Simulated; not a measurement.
# Density of states of PtI$_{2}$

Space group Fm-3m (No. 225). a = 7.096 Å, b = 7.096 Å, c = 7.096 Å, α = 90.00°, β = 90.00°, γ = 90.00°
| atom | site | symmetry | x | y | z |
| --- | --- | --- | --- | --- | --- |
| Pt | 4a | m-3m | 0.0000 | 0.0000 | 0.0000 |
| I | 8c | -43m | 0.2500 | 0.7500 | 0.7500 |

The runs use the primitive cell with vectors (0.000, 3.548, 3.548), (3.548, 0.000, 3.548), (3.548, 3.548, 0.000) Å, to which the k mesh refers.

The cell was built from the fluorite type and relaxed in the same program, and has space group Fm-3m; it needn't be a known or the stable phase.

Spin–orbit coupling is left out, though it moves levels of the heavy atoms by tenths of an eV or more.

All numbers below come from an electronic-structure code, DFT, PBE, all-electron LAPW, scalar-relativistic.

Settings: a Γ-centred 11×11×11 k mesh, Fermi–Dirac smearing of 0.08 eV, basis error target 1 meV/atom, no spin polarisation.

States per eV and cell, averaged over 0.4 eV, from -5.8 to 4.0 eV, with energies (bin centres) from the Fermi level; empty bins are left out. The partial columns, the largest 4 alone, are projections on Löwdin-orthogonalised atomic shells (those that the program's projection atoms carry: the occupied ones and, for some elements, an empty d or f shell; other empty shells have no column), summed over atoms of an element. Weights on diffuse s and p shells depend on that basis and aren't pure angular character.

| E (eV) | total | I 5p | Pt 5d | Pt 6s | I 5s |
| --- | --- | --- | --- | --- | --- |
| -5.7 | 1.13 | 0.80 | 0.03 | 0.26 | 0.02 |
| -5.3 | 1.45 | 1.12 | 0.09 | 0.21 | 0.03 |
| -4.9 | 5.16 | 4.00 | 0.89 | 0.19 | 0.05 |
| -4.5 | 3.59 | 2.59 | 0.82 | 0.12 | 0.04 |
| -4.1 | 2.58 | 1.78 | 0.68 | 0.07 | 0.03 |
| -3.7 | 1.44 | 0.93 | 0.42 | 0.04 | 0.03 |
| -3.3 | 3.04 | 1.92 | 1.00 | 0.05 | 0.04 |
| -2.9 | 5.33 | 2.69 | 2.47 | 0.06 | 0.04 |
| -2.5 | 2.67 | 1.25 | 1.32 | 0.02 | 0.04 |
| -2.1 | 7.04 | 0.76 | 6.05 | 0.10 | 0.05 |
| -1.7 | 5.32 | 1.21 | 3.93 | 0.04 | 0.05 |
| -1.3 | 1.60 | 0.47 | 1.04 | 0.01 | 0.06 |
| -0.9 | 1.79 | 0.69 | 1.00 | 0.01 | 0.05 |
| -0.5 | 1.44 | 0.82 | 0.56 | 0.01 | 0.02 |
| -0.1 | 7.32 | 4.03 | 3.19 | 0.01 | 0.01 |
| 0.3 | 2.50 | 1.65 | 0.82 | 0.00 | 0.00 |
| 0.7 | 0.60 | 0.42 | 0.16 | 0.01 | 0.00 |
| 1.1 | 0.09 | 0.02 | 0.00 | 0.06 | 0.01 |
| 1.5 | 1.41 | 0.38 | 0.08 | 0.73 | 0.03 |
| 1.9 | 2.54 | 0.74 | 0.05 | 1.44 | 0.03 |
| 2.3 | 0.84 | 0.27 | 0.00 | 0.48 | 0.01 |
| 2.7 | 0.11 | 0.04 | 0.00 | 0.06 | 0.00 |
| 3.1 | 0.00 | 0.00 | 0.00 | 0.00 | 0.00 |
| 3.5 | 0.32 | 0.00 | 0.00 | 0.01 | 0.00 |
| 3.9 | 0.53 | 0.01 | 0.00 | 0.02 | 0.00 |

Q: Where is the centre of the filled Pt 5d states between -14 eV and the top of the filled states?

A: -2.15 eV from the Fermi level.

The run behind this (3 atoms in its input) needed 79 s of wall time on one thread (processor not recorded). Command: `dft run input.yaml --threads 1 --pin off --max-ram 3072MiB --backend cpu --events-out ev --progress --plain --runs-dir out`. The program was a development build.
